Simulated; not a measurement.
# RbLuS2 (R-3m): the equilibrium volume, part 2 of 2

Aim: the volume at which the pressure of RbLuS2 (R-3m) vanishes. The start comes from a prototype table, not from a measured structure.

DFT PBE, scalar-relativistic, plane waves, PAW. The steps go on from the part before.

### 4 Relaxing cell and atoms

File input.yaml:

```yaml
crystal:
  lattice:
    - [2.0010751355, 1.1553212698, 7.6537333819]
    - [-2.0010751355, 1.1553212698, 7.6537333819]
    - [0.0, -2.3106425345, 7.6537333827]
  atoms:
    - { symbol: Rb, position: [0.5, 0.5, 0.5] }
    - { symbol: Lu, position: [0.0, 0.0, 0.0] }
    - { symbol: S, position: [0.2702875675, 0.2702875675, 0.2702875675] }
    - { symbol: S, position: [0.7297124325, 0.7297124325, 0.7297124325] }
basis:
  ecutwfc: 420
kpoints:
  mp_grid: { grid: [9, 9, 9] }
hamiltonian:
  xc: pbe
scf:
  occupations: { method: gaussian, width: 0.02 }
output:
  forces: true
  stress: true
  eigenvalues: true
relax:
  adjacent_minimum: "off"
  f_tol: 0.005
  max_steps: 80
  cell: { stress_tol: 0.05 }
```

Command:

```bash
$ dft run input.yaml --threads 8 --pin off --max-ram 14336MiB --backend cpu --events-out ev --progress --plain --runs-dir out
```

What it wrote:

```text
Warning: RAYON_NUM_THREADS=8 ignored (pool sized by the plan → 8); use --threads N
basis.fft_grid_basis auto: the FFT boxes are laid along the combinations [[1, 0, -1], [0, 1, -1], [0, 0, 1]] of the cell's own vectors, 4.002, 4.002 and 7.995 Å long. The dense box has 27×27×54 points. Along the cell's own vectors, as sized, it would have 54×54×54, 4.00 times as many. Of the 12 symmetry operations that the crystal satisfies within crystal.symmetry.tolerance (time reversal apart; of a slab, those that keep its plane) the dense box along the cell's own vectors carries 12, and the one as laid loses 8 of those. basis.fft_grid_basis: typed keeps the cell's own vectors: state it where this run's energies or levels are differenced outside the engine with another run's, or held beside a run that keeps those vectors.
Engine: dft, aarch64-unknown-linux-gnu
Pseudopotentials: kind: paw
Pseudopotential: Rb, paw, valence charge 9, recommended cutoff 420 eV (normal), Rb.paw
Pseudopotential: Lu, paw, valence charge 25, recommended cutoff 420 eV (normal), Lu.paw
Pseudopotential: S, paw, valence charge 6, recommended cutoff 420 eV (normal), S.paw
Functional definition: PBE
  parameter kappa = 0.804
  parameter beta = 0.06672455060314922
  exchange = pbe_x(kappa = kappa, mu = beta*pi^2/3)
  correlation = pbe_c(beta = beta)
Crystal: 4 atoms, lattice volume = 106.167 Å³
Basis set: ecut = 420 eV, 2077 PW (Γ), FFT grids on a1−a3, a2−a3, a3, exchange–correlation on 54×54×108 points (8 copies of the dense FFT grid, shifted against one another)
Bands: 28, of which v1, the nominal top of the filled ones, is band 23 counted from 1 (22 counted from 0)
Symmetry: 12 space group operations
Space group: R-3m (ITA 166), of the structure as read, at distance tolerance 4.7e-5 Å
k-points: 85 of 729
Non-local potential: Rb, projectors of the file, l = 0: 3, l = 1: 2, l = 2: 2
Non-local potential: Lu, projectors of the file, l = 0: 3, l = 1: 2, l = 2: 2, l = 3: 3
Non-local potential: S, projectors of the file, l = 0: 2, l = 1: 2, l = 2: 2
PAW form: soft (Blöchl's): semilocal exchange-correlation on the pseudo side does not see the compensation charge
PAW one-centre angular grid: Rb, 110 points (default); XC on 64 Gauss nodes
PAW one-centre angular grid: Lu, 590 points (default); XC on 64 Gauss nodes
PAW one-centre angular grid: S, 110 points (default); XC on 64 Gauss nodes
Initial density: superposition of atomic densities (neutral atoms: chi_scale 0, normalization atom), corrected by the library's trained network
Initial wavefunctions: pseudopotential atomic-orbital guess
Functional: x = pbe(κ = 0.804, μ = 0.2195149727645171), c = pbe(β = 0.06672455060314922)
SCF iter   1: F=—  HF=-19811.184438 eV  |F-HF|=—  |Δ(HF+E_count)|=         —  Δρ=7.12e-4  dr2=7.48e-4  ethr=1.77e-3  ⟨swp⟩=7.7  Hψ=12018  notcnv=0
preconditioner: auto → Resta (q_TF=auto, 2.373 Å⁻¹)  ε∞=6.0  [insulator: Δε(μ)=2.348 eV  Ē_g=9.628 eV  σ=0.020 eV  W_gap=1.00  n_scr=28 (ndim 8)  ℏωp=21.6 eV  f_vac=0.054  D(μ)=0.00/eV (n_scr^D=0)  ε∞_Penn≈6.0]
SCF iter   2: F=—  HF=-19811.184057 eV  |F-HF|=—  |Δ(HF+E_count)|=   3.81e-4  Δρ=6.41e-4  dr2=2.94e-4  ethr=1.63e-6  ⟨swp⟩=3.2  Hψ=7600  notcnv=0  defer=79
SCF iter   3: F=—  HF=-19811.183469 eV  |F-HF|=—  |Δ(HF+E_count)|=   5.88e-4  Δρ=2.74e-4  dr2=9.65e-5  ethr=6.39e-7  ⟨swp⟩=3.0  Hψ=4706  notcnv=0  defer=79
SCF iter   4: F=—  HF=-19811.183475 eV  |F-HF|=—  |Δ(HF+E_count)|=   6.35e-6  Δρ=8.58e-5  dr2=7.95e-6  ethr=2.10e-7  ⟨swp⟩=2.0  Hψ=4250  notcnv=0  defer=79
SCF iter   5: F=—  HF=-19811.183516 eV  |F-HF|=—  |Δ(HF+E_count)|=   4.06e-5  Δρ=3.78e-5  dr2=1.52e-6  ethr=1.73e-8  ⟨swp⟩=2.1  Hψ=4179  notcnv=0  defer=79
SCF iter   6: F=—  HF=-19811.183515 eV  |F-HF|=—  |Δ(HF+E_count)|=   9.21e-7  Δρ=1.38e-5  dr2=1.22e-7  ethr=3.30e-9  ⟨swp⟩=2.0  Hψ=4250  notcnv=0  defer=79
SCF iter   7: F=-19811.183514 eV  HF=-19811.183514 eV  |F-HF|=1.04e-8  |Δ(HF+E_count)|=   7.98e-7  Δρ=2.86e-6  dr2=8.91e-9  ethr=2.17e-10  ⟨swp⟩=11.7  Hψ=15944  notcnv=0
SCF 1 converged in 7 iterations: F = -19811.183514 eV  dr2 = 8.91e-9
relax step   1: F+E_penalty+E_count = -19811.18351399 eV  Δ(F+E_penalty+E_count) = +0.000e0 eV  max|allowed force component| = 2.620e-3 eV/Å  Δτ_max = 0.0000 Å  P = +0.037 GPa  Ω = 106.167 Å³  (7 SCF iters, dr2 threshold 1.00e-7 eV, accepted)
Crystal: 4 atoms, lattice volume = 106.260 Å³
Initial density: handed on by an earlier stage of this run
Initial wavefunctions: those handed on with the density
iter 1 solved again at ethr=2.89e-8 eV; its pass at ethr=3.10e-3 eV (dr2=1.33e-5 eV) is discarded
SCF iter   1: F=—  HF=-19811.183502 eV  |F-HF|=—  |Δ(HF+E_count)|=         —  Δρ=6.17e-5  dr2=5.96e-6  ethr=2.89e-8  ⟨swp⟩=3.0  Hψ=15657  notcnv=0
preconditioner: auto → Resta (q_TF=auto, 2.373 Å⁻¹)  ε∞=6.0  [insulator: Δε(μ)=2.359 eV  Ē_g=9.627 eV  σ=0.020 eV  W_gap=1.00  n_scr=28 (ndim 8)  ℏωp=21.6 eV  f_vac=0.053  D(μ)=0.00/eV (n_scr^D=0)  ε∞_Penn≈6.0]
SCF iter   2: F=—  HF=-19811.183544 eV  |F-HF|=—  |Δ(HF+E_count)|=   4.19e-5  Δρ=3.67e-5  dr2=2.34e-6  ethr=1.29e-8  ⟨swp⟩=1.1  Hψ=2453  notcnv=0
SCF iter   3: F=—  HF=-19811.183545 eV  |F-HF|=—  |Δ(HF+E_count)|=   4.81e-7  Δρ=1.43e-5  dr2=2.54e-7  ethr=5.08e-9  ⟨swp⟩=2.0  Hψ=4198  notcnv=0
SCF iter   4: F=—  HF=-19811.183545 eV  |F-HF|=—  |Δ(HF+E_count)|=   1.18e-7  Δρ=7.79e-6  dr2=1.01e-7  ethr=5.52e-10  ⟨swp⟩=3.0  Hψ=4832  notcnv=0
SCF iter   5: F=-19811.183545 eV  HF=-19811.183545 eV  |F-HF|=3.47e-9  |Δ(HF+E_count)|=   5.87e-9  Δρ=2.78e-6  dr2=1.51e-8  ethr=5.25e-11  ⟨swp⟩=6.0  Hψ=14678  notcnv=0
SCF 2 converged in 5 iterations: F = -19811.183545 eV  dr2 = 1.51e-8
relax step   2: F+E_penalty+E_count = -19811.18354456 eV  Δ(F+E_penalty+E_count) = -3.057e-5 eV  max|allowed force component| = 6.104e-3 eV/Å  Δτ_max = 0.0003 Å  P = -0.006 GPa  Ω = 106.260 Å³  energy of the carried Pulay correction = -1.004e-5 eV  (5 SCF iters, dr2 threshold 2.41e-8 eV, accepted)
Crystal: 4 atoms, lattice volume = 106.286 Å³
iter 1 solved again at ethr=2.55e-9 eV; its pass at ethr=3.10e-3 eV (dr2=1.17e-6 eV) is discarded
SCF iter   1: F=—  HF=-19811.183498 eV  |F-HF|=—  |Δ(HF+E_count)|=         —  Δρ=3.31e-5  dr2=1.14e-6  ethr=2.55e-9  ⟨swp⟩=3.0  Hψ=15155  notcnv=0
preconditioner: auto → Resta (q_TF=auto, 2.373 Å⁻¹)  ε∞=6.0  [insulator: Δε(μ)=2.360 eV  Ē_g=9.627 eV  σ=0.020 eV  W_gap=1.00  n_scr=28 (ndim 8)  ℏωp=21.6 eV  f_vac=0.053  D(μ)=0.00/eV (n_scr^D=0)  ε∞_Penn≈6.0]
SCF iter   2: F=—  HF=-19811.183544 eV  |F-HF|=—  |Δ(HF+E_count)|=   4.66e-5  Δρ=1.90e-5  dr2=4.67e-7  ethr=2.48e-9  ⟨swp⟩=1.0  Hψ=2421  notcnv=0
SCF iter   3: F=—  HF=-19811.183544 eV  |F-HF|=—  |Δ(HF+E_count)|=   7.28e-8  Δρ=9.14e-6  dr2=6.71e-8  ethr=1.01e-9  ⟨swp⟩=2.0  Hψ=4181  notcnv=0
SCF iter   4: F=—  HF=-19811.183544 eV  |F-HF|=—  |Δ(HF+E_count)|=   1.24e-7  Δρ=2.44e-6  dr2=6.32e-9  ethr=1.46e-10  ⟨swp⟩=3.0  Hψ=4905  notcnv=0
SCF iter   5: F=-19811.183544 eV  HF=-19811.183544 eV  |F-HF|=2.04e-10  |Δ(HF+E_count)|=   1.15e-9  Δρ=7.94e-7  dr2=6.28e-10  ethr=5.06e-12  ⟨swp⟩=7.2  Hψ=13194  notcnv=0
SCF 3 converged in 5 iterations: F = -19811.183544 eV  dr2 = 6.28e-10
relax step   3: F+E_penalty+E_count = -19811.18354412 eV  Δ(F+E_penalty+E_count) = +4.437e-7 eV  max|allowed force component| = 4.481e-3 eV/Å  Δτ_max = 0.0013 Å  P = +0.001 GPa  Ω = 106.286 Å³  energy of the carried Pulay correction = -1.299e-5 eV  (5 SCF iters, dr2 threshold 2.33e-9 eV, accepted)
Initial wavefunctions: pseudopotential atomic-orbital guess (no wavefunctions were taken with the density)
iter 1 solved again at ethr=5.90e-8 eV; its pass at ethr=3.10e-3 eV (dr2=2.71e-5 eV) is discarded
SCF iter   1: F=—  HF=-19811.183506 eV  |F-HF|=—  |Δ(HF+E_count)|=         —  Δρ=1.52e-5  dr2=6.54e-9  ethr=5.90e-8  ⟨swp⟩=5.4  Hψ=21691  notcnv=0
SCF iter   2: F=—  HF=-19811.183557 eV  |F-HF|=—  |Δ(HF+E_count)|=   5.10e-5  Δρ=7.68e-6  dr2=2.02e-9  ethr=1.42e-11  ⟨swp⟩=4.0  Hψ=7416  notcnv=0
SCF iter   3: F=—  HF=-19811.183558 eV  |F-HF|=—  |Δ(HF+E_count)|=   1.71e-6  Δρ=2.15e-6  dr2=2.12e-10  ethr=4.40e-12  ⟨swp⟩=2.0  Hψ=3881  notcnv=0
SCF iter   4: F=—  HF=-19811.183558 eV  |F-HF|=—  |Δ(HF+E_count)|=   1.43e-7  Δρ=3.21e-7  dr2=1.05e-10  ethr=1.00e-12  ⟨swp⟩=8.7  Hψ=15804  notcnv=0
SCF iter   5: F=-19811.183558 eV  HF=-19811.183558 eV  |F-HF|=3.78e-10  |Δ(HF+E_count)|=  4.15e-10  Δρ=1.62e-7  dr2=2.37e-11  ethr=1.00e-12  ⟨swp⟩=4.9  Hψ=11907  notcnv=0
SCF 4 converged in 5 iterations: F = -19811.183558 eV  dr2 = 2.37e-11
relax step   4: F+E_penalty+E_count = -19811.18355845 eV  Δ(F+E_penalty+E_count) = -1.434e-5 eV  max|allowed force component| = 4.481e-3 eV/Å  Δτ_max = 0.0000 Å  P = +0.001 GPa  Ω = 106.286 Å³  stress off target by 2.99e-3 GPa  SCF on the basis re-selected at this cell (its energy is not comparable with the rows above)  (5 SCF iters)
basis re-selected at this cell: Δ(F+E_penalty+E_count) = -1.434e-5 eV, ΔP = +0.000 GPa vs the last step (what re-selecting the basis moved, of the pressure what is left beyond the Pulay correction that the steps carried, after the strain that the cell walked since its last selection, with what the two solves' SCF thresholds leave and, on support functions, any second-order correction that the steps lacked; it is no measure of the basis error at this ecutwfc). This SCF's stress stands 2.99e-3 GPa from its target on what of the cell is left free (relax.cell.stress_tol is 5.00e-2 GPa) and its largest allowed force component is 4.48e-3 eV/Å (relax.f_tol is 5.00e-3 eV/Å): within both
SCF converged after 5 iterations
Free energy (F): -19811.183558 eV
Harris-Foulkes:  -19811.183558 eV  (|F-HF|=3.78e-10)
Internal energy: -19811.183558 eV  (E = F + TS)
E sigma→0 (E₀):  -19811.183558 eV
Fermi energy:    8.141519 eV
--- Per-component energies (eV) ---
  E_band       = -173.165201
  E_kinetic    = 825.986746
  E_local      = -9874.056172  (includes V_loc(G=0)·N_el)
  E_nonlocal   = 805.586143
  E_hartree    = 4167.503589
  E_xc         = -545.535309
  E_vxc        = -573.379832  (∫ρ·V_xc dr)
  E_paw        = -11192.006472  (= ΣΔE_a)
  E_vpaw       = 307.690649  (= ΣTr[D̂ρ^β])
  E_aug_tail   = 0.000033  (compensation charges beyond the density's cutoff)
  E_ewald      = -3998.662118
  E_smearing   = -0.000000  (= −TS)
  E_closure    = 0.000000  (closes the sum)
  Σ components = -19811.183558   (vs F -19811.183558, Δ=0.00e0)
--- Forces (eV/Å), atoms counted from 1 ---
  atom   1  Rb     0.00000000    -0.00000000     0.00000000
  atom   2  Lu     0.00000000     0.00000000     0.00000000
  atom   3  S     -0.00000000    -0.00000000    -0.00448101
  atom   4  S      0.00000000     0.00000000     0.00448101
  max |Σ_I F_I| component: 2.31e-18 eV/Å
--- Stress (GPa, compression-positive) ---
        0.000274       0.000000       0.000000
        0.000000       0.000274       0.000000
        0.000000       0.000000       0.002990
  P = ⅓ Tr σ = 0.0012 GPa (0.012 kbar)
--- Band table (eV; the first three rows and the last of 85) ---
  k-point 0: bands = ["-48.0606", "-19.1197", "-18.7949", "-18.6863", "-18.6863", "-4.6888", "-4.2971", "-3.0213", "-3.0213", "-2.6115", "3.1762", "3.1762", "3.1967", "3.2103", "3.2271", "3.2271", "3.2598", "3.7988", "5.2889", "5.2889", "6.6964", "6.9616", "6.9616", "10.1108", "10.6482", "10.7140", "10.7140", "12.5173"]
  k-point 1: bands = ["-48.0603", "-19.1131", "-18.7922", "-18.6995", "-18.6892", "-4.6228", "-4.2579", "-3.0832", "-3.0386", "-2.6558", "3.1746", "3.1798", "3.1993", "3.2118", "3.2187", "3.2267", "3.2539", "3.9464", "5.1456", "5.3314", "6.3976", "6.7117", "6.8047", "10.4167", "10.5364", "10.9797", "11.1447", "12.1844"]
  k-point 2: bands = ["-48.0596", "-19.0963", "-18.7854", "-18.7327", "-18.6965", "-4.4490", "-4.1766", "-3.2111", "-3.0819", "-2.7619", "3.1735", "3.1887", "3.1989", "3.2113", "3.2185", "3.2260", "3.2411", "4.2347", "4.8663", "5.4302", "5.4946", "6.4791", "6.6206", "10.1925", "11.0510", "11.5617", "11.8173", "12.3866"]
  k-point 84: bands = ["-48.0603", "-19.1139", "-18.7913", "-18.6995", "-18.6892", "-4.8369", "-3.8676", "-3.0537", "-3.0386", "-2.8913", "3.1739", "3.1794", "3.1850", "3.2117", "3.2213", "3.2267", "3.2540", "4.2822", "4.9871", "5.3590", "6.2652", "6.4604", "6.7475", "10.3930", "11.0128", "11.0303", "11.4103", "12.1497"]
--- Relaxed structure (3 steps of the walk, 3 accepted, 1 SCFs on fresh bases) ---
  F+E_penalty+E_count = -19811.18355845 eV   max|allowed force component| = 4.481e-3 eV/Å   (the final SCF, on the basis selected at the relaxed cell)
  cell:  # Å, volume = 106.2862 Å³
    - [2.0007998875497384, 1.1551623554071337, 7.664410742798168]
    - [-2.0007998875497384, 1.1551623554071337, 7.664410742798168]
    - [4.66769602105667e-33, -2.310324705607109, 7.664410743582979]
  atoms:
    - { symbol: Rb, position: [0.5, 0.5, 0.5] }
    - { symbol: Lu, position: [4.721888074883387e-21, 4.7218880748833514e-21, 4.721888086875165e-21] }
    - { symbol: S, position: [0.2703573513210534, 0.2703573513210534, 0.2703573513210533] }
    - { symbol: S, position: [0.7296426486789467, 0.7296426486789467, 0.7296426486789466] }
```

It took 15 s on 8 threads of Arm Neoverse N1, shared host; peak memory 0.65 GiB.

How the relaxation went:

```
step  energy from step 1 (meV/atom)  largest force component (eV/Å)  pressure (GPa)  volume (Å³/atom)
   1                            0.0                           0.003            0.04            26.542
   2                            0.0                           0.006           -0.01            26.565
   3                            0.0                           0.004            0.00            26.572
   4                            0.0                           0.004            0.00            26.572
```

Step 1 is the start. Step 4 repeats the geometry before it on a plane-wave basis chosen anew for the final cell, which leaves the energy as it was.

Result: volume 26.572 Å³/atom, pressure 0.00 GPa, mesh gap 2.36 eV.

### 5 The volume search in one table

```
step  level   mesh  relaxed  volume (Å³/atom)  pressure (GPa)
   2    PBE  6×6×6  nothing            26.515           -0.89
   3    PBE  6×6×6      all            26.542            0.04
   4    PBE  9×9×9      all            26.572            0.00
```

### 6 Results

What follows sums up all 2 parts.

| quantity | value |
| --- | --- |
| volume | 26.572 Å³/atom |
| pressure | 0.00 GPa |
| conventional cell | a = 4.002 Å, b = 4.002 Å, c = 22.993 Å, α = 90.00°, β = 90.00°, γ = 120.00° |
| gap on the mesh | 2.36 eV |

In words: The volume stayed near 26.57 Å³/atom, where the pressure is zero within 0.01 GPa. Spin–orbit coupling is left out, though the cell holds Lu; it splits the 4f levels.

The gaps are Kohn-Sham values of a semilocal functional, not quasiparticle or optical gaps. Such gaps usually fall short of the measured ones.
